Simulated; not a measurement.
NaCl (zincblende) at its r2SCAN geometry, run in a plane-wave code at 2 levels of theory. (Calculated; spin-unpolarised; the phase may be known or hypothetical.)

The LDA input:
```yaml
crystal:
  lattice:
    - [0.0, 3.0872727859, 3.0872727859]
    - [3.0872727859, 0.0, 3.0872727859]
    - [3.0872727859, 3.0872727859, 0.0]
  atoms:
    - { symbol: Na, position: [0.0, 0.0, 0.0] }
    - { symbol: Cl, position: [0.25, 0.25, 0.25] }
kpoints:
  mp_grid: { grid: [8, 8, 8] }
  band_path:
    path:
      - [0.0, 0.0, 0.0]
      - [-0.5, -0.5, 0.0]
      - [-0.375, -0.375, 0.25]
      - [-0.375, 0.0, 0.375]
      - [0.0, 0.0, 0.5]
      - [-0.5, -0.25, 0.25]
    npoints: 1
hamiltonian:
  xc: lda
scf:
  occupations: { method: fixed }
  n_extra_bands: 4
output:
  forces: true
  stress: true
  eigenvalues: true
  write_density: true
  write_potential: true
  elf: true
  volumetric_format: npy
```

Main results, then, where recorded, the levels near the gap in eV from the Fermi energy (columns number the bands from 0), one row a point of the path (Γ, X, U, K, L, W):
```
Crystal: 2 atoms, lattice volume = 58.851 Å³
Symmetry: 24 space group operations
Space group: F-43m (ITA 216)
```
```
Basis set: ecut = 420 eV, 1139 PW (Γ)
k-points: 29 of 512 (time reversal used)
SCF 1 converged in 6 iterations: F = -2514.047656 eV  dr2 = 9.07e-9
Free energy (F): -2514.047656 eV
Fermi energy:    -1.249553 eV
--- Stress (GPa, compression-positive) ---
       -1.304769       0.000000       0.000000
        0.000000      -1.304769       0.000000
        0.000000       0.000000      -1.304769
  P = ⅓ Tr σ = -1.3048 GPa (-13.048 kbar)
```
```tsv
band_5	band_6	band_7	band_8	band_9	band_10
0.000	0.000	0.000	4.542	10.870	10.870
-1.020	-0.318	-0.318	6.647	8.717	10.262
-0.842	-0.608	-0.244	7.300	8.783	9.909
-0.842	-0.608	-0.244	7.300	8.783	9.909
-1.124	-0.098	-0.098	7.206	8.536	10.318
-0.718	-0.661	-0.369	7.470	9.233	9.733
```

The LDA gap is direct at Γ: 4.54 eV.

Task: Another run on the same cell gave
```
Basis set: ecut = 420 eV, 1139 PW (Γ)
k-points: 16 of 216 (time reversal used)
SCF 1 stopped early in 2 iterations: F = -2569.414592 eV  dr2 = 1.14e-5
SCF 2 stopped early in 5 iterations: F = -2570.703058 eV  dr2 = 1.93e-6
hybrid outer 1: dexx = +2.583e-3 eV, tail = 1.12e-5 eV
SCF 3 converged in 3 iterations: F = -2570.703019 eV  dr2 = 8.40e-9
hybrid outer 2: dexx = +1.291e-7 eV, tail = 2.60e-8 eV, Δε = 2.58e-3 eV
Free energy (F): -2570.703019 eV
Fermi energy:    -2.407676 eV
--- Stress (GPa, compression-positive) ---
        0.351433       0.000000       0.000000
        0.000000       0.351433       0.000000
        0.000000       0.000000       0.351433
  P = ⅓ Tr σ = 0.3514 GPa (3.514 kbar)
```
```tsv
band_5	band_6	band_7	band_8	band_9	band_10
0.000	0.000	0.000	6.991	13.477	13.477
-1.028	-0.329	-0.329	9.055	11.213	12.973
-0.847	-0.613	-0.253	9.721	11.294	12.581
-0.847	-0.613	-0.253	9.721	11.294	12.581
-1.126	-0.104	-0.104	9.724	11.058	12.853
-0.719	-0.673	-0.373	9.887	11.708	12.439
```
Which level of theory gave it?

Result: It is PBE0, judged by the exchange loop and the size of the gap (a near hybrid could fit too), on 6×6×6; the blocks that differ from the first input, but for the band path:
```yaml
kpoints:
  mp_grid: { grid: [6, 6, 6] }
hamiltonian:
  xc: pbe0
```
The PBE0 gap is direct at Γ: 6.99 eV. The mean stress, +0.4 GPa, is small, and the program warns that its thresholds are loose for a hybrid's stress.

The hybrids run on coarser meshes, which limits their stresses and small splittings of levels.

Totals of different functionals can't be compared.

Wall times with 2 atoms in the input: LDA single point, 1.4 s; PBE band structure, 1.9 s; r2SCAN relaxation, 7.1 s; PBE relaxation, 7.6 s; PBE0 single point, 39 s. They ran on 2 threads of Arm Neoverse V1. Launch command: `dft run input.yaml --threads 2 --pin off --max-ram 2211MiB --backend cpu --events-out ev --progress --plain --runs-dir out`. This isn't a like-for-like benchmark. The hosts were shared, and the program was a development build.
